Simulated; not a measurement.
# 5 guesses for Be3TeO2 and where they end

These are results of an electronic-structure code, DFT PBE, scalar-relativistic, plane waves, PAW, not measurements. All cells share a 420 eV cutoff and Γ-centred k meshes spaced at most about 0.3 Å⁻¹ (about 0.25 or finer for metals, 2π included). No spin polarisation in the final relaxations.

Each guess was relaxed in cell and atoms at zero pressure, within the symmetry of its start. These are static total energies at zero pressure. Coordination counts O or Te atoms around Be (for each partner element, those within 1.25 times its shortest distance or 1.15 times the sum of covalent radii, where it is the nearest in units of that sum or under 1.3; a plus sign parts groups by distance over the sum of covalent radii; the shortest distance is added where it exceeds 1.18 times the sum of covalent radii; a slash parts the counts of unlike sites).

```
guess      made from  start group  V start (Å³/atom)  end group  V end (Å³/atom)  coordination at the end  gap on mesh (eV)  E over the lowest end (meV/atom)
    1    random cell         P4mm               19.2       P4mm             14.3                 Be 1+2/6                 0                               425
    2  LaAl2Ag3 type         Cmmm               12.1          ?                ?                        ?                 ?                                 ?
    3    random cell       P6/mmm               13.2     P6/mmm             24.3                   Be 2+2              2.55                                 0
    4    random cell         P4mm               14.4       P4mm             13.7               Be 2+2/2+4              0.86                               924
    5  LaZn3Ni2 type       P6/mmm               12.6     P6/mmm             10.3          Be 8 from 2.0 Å                 0                               951
```

Guess 2 as it starts:

```xyz
6
Lattice="2.3053 -4.1489 0.0000 2.3053 4.1489 0.0000 0.0000 0.0000 3.8050" Properties=species:S:1:pos:R:3 pbc="T T T"
Be    2.3053   -1.4767    0.0000
Be    2.3053    1.4767    0.0000
Be    2.3053    0.0000    1.9025
Te    0.0000    0.0000    0.0000
O     1.1527   -2.0745    1.9025
O     1.1527    2.0745    1.9025
```

Task: Fill in the missing row: what does this guess relax into, and where does it rank?

Result: It ends in space group Cmmm (No. 65), with a = 4.803 Å, b = 13.513 Å, c = 2.558 Å, 13.8 Å³/atom and no gap. It lies 0.53 eV/atom over the lowest end, above guess 1 and below guess 4. Counting O or Te atoms around Be, this end has Be 4 and the lowest (guess 3) has Be 2+2. This end holds Te–Te chains (shortest 2.56 Å); in the lowest (guess 3) the shortest Te–Te distance is 5.40 Å.

```cif
data_structure
_symmetry_space_group_name_H-M 'P 1'
_symmetry_Int_Tables_number 1
_cell_length_a 7.1703
_cell_length_b 7.1703
_cell_length_c 2.5585
_cell_angle_alpha 90.000
_cell_angle_beta 90.000
_cell_angle_gamma 140.866
_cell_volume 83.02
loop_
_atom_site_label
_atom_site_type_symbol
_atom_site_fract_x
_atom_site_fract_y
_atom_site_fract_z
_atom_site_occupancy
Be1 Be 0.75284 0.24716 0.00000 1
Be2 Be 0.24716 0.75284 0.00000 1
Be3 Be 0.50000 0.50000 0.50000 1
Te1 Te 0.00000 0.00000 0.00000 1
O1 O 0.50000 0.00000 0.50000 1
O2 O 0.00000 0.50000 0.50000 1
```

The zero of energy is the elements' standard structures at the same level (O₂ as a molecule); no fitted shifts are applied.

Task: Is the lowest end bound against the elements?

Result: Yes: its formation energy is −1.448 eV/atom. A negative formation energy is needed for stability but isn't enough: competing phases decide.

Weakly bound directions are ill-defined at this level, which has no dispersion term (P6/mmm at 24.3 Å³/atom, Cmmm, P4mm at 13.7 Å³/atom), and this can change margins and order among such cells. Spin–orbit coupling, which can matter for Te, is left out. Kohn–Sham gaps at this level usually fall short of measured ones. The missing spin–orbit coupling can work the other way here. The zero gap of P4mm at 14.3 Å³/atom may come from the functional, which often closes small gaps, or the cell may be a true semimetal. The reference form of Te is held partly by dispersion forces, which this level lacks. Cells relaxed within their symmetry can be saddle points. A lower structure may well exist outside this small set. Some structure types and database cells were kept out of the candidates from the start, so a known form may be missing.

Time and hardware: 5 of the runs behind this (PBE cell relaxation; inputs of 6 atoms) needed 24 s to 6.4 min of wall time each (median 2.7 min), on one thread of Intel Xeon at 2.5 GHz (Skylake/Cascade Lake). Launch command: `dft run input.yaml --threads 1 --pin off --max-ram 2560MiB --backend cpu --events-out ev --progress --plain --runs-dir out`. The hosts were shared, and the program was a development build.
